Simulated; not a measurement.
Method: DFT PBE, scalar-relativistic, plane waves, PAW. All cells share a 420 eV cutoff and Γ-centred k meshes spaced at most about 0.3 Å⁻¹ (about 0.25 or finer for metals, 2π included). No spin polarisation.

These are static total energies at zero pressure.

Compare these two cells of GaAs2, each relaxed at this level.

A.

```
CELL_PARAMETERS angstrom
3.80642 0.00000 0.00000
-1.90321 3.29646 0.00000
0.00000 0.00000 4.81862
ATOMIC_POSITIONS crystal
Ga 0.00000 0.00000 0.00000
As 0.66667 0.33333 0.66409
As 0.33333 0.66667 0.33591
```

B.

```
CELL_PARAMETERS angstrom
-3.90580 3.90580 2.40820
3.90580 -3.90580 2.40820
3.90580 3.90580 -2.40820
ATOMIC_POSITIONS crystal
Ga 0.00000 0.00000 0.00000
Ga 0.75000 0.25000 0.50000
As 0.37500 0.57307 0.69807
As 0.32307 0.12500 0.69807
As 0.87500 0.67693 0.30193
As 0.42693 0.62500 0.30193
```

Problem. Which form is favoured at zero pressure, and by what margin per atom?

Solution. B is lower, by 76 meV/atom. A has the cadmium iodide type, space group P-3m1 (No. 164), 20.2 Å³/atom and no gap on its mesh; B has space group I4_122 (No. 98), 24.5 Å³/atom and no gap. Counting As atoms around Ga (those within 1.25 times the shortest such distance or 1.15 times the sum of covalent radii, 1.27 where that leaves under three), A has Ga 6 and B has Ga 4. B holds As–As chains (shortest 2.50 Å); in A the shortest As–As distance is 2.71 Å, near bonding range too. The lower one is the more open, so pressure narrows the difference. In A, around Ga lie 6 As at 2.73 Å; As has 3 As at 2.71 Å and 3 Ga at 2.73 Å. In B, Ga has 4 As at 2.69 Å; As has 2 As at 2.50 Å and 2 Ga at 2.69 Å. Both come from invented guesses. The lowest form computed isn't among them: it has space group P-3m1 (No. 164), 25.5 Å³/atom and lies 17 meV/atom below the best shown.

In P-3m1 an odd number of electrons in the primitive cell allows no gap without spin; a larger cell or a magnetic state could open one. Cells relaxed within their symmetry can be saddle points. Some types were kept out of the candidates beforehand, so the set may lack a known form.
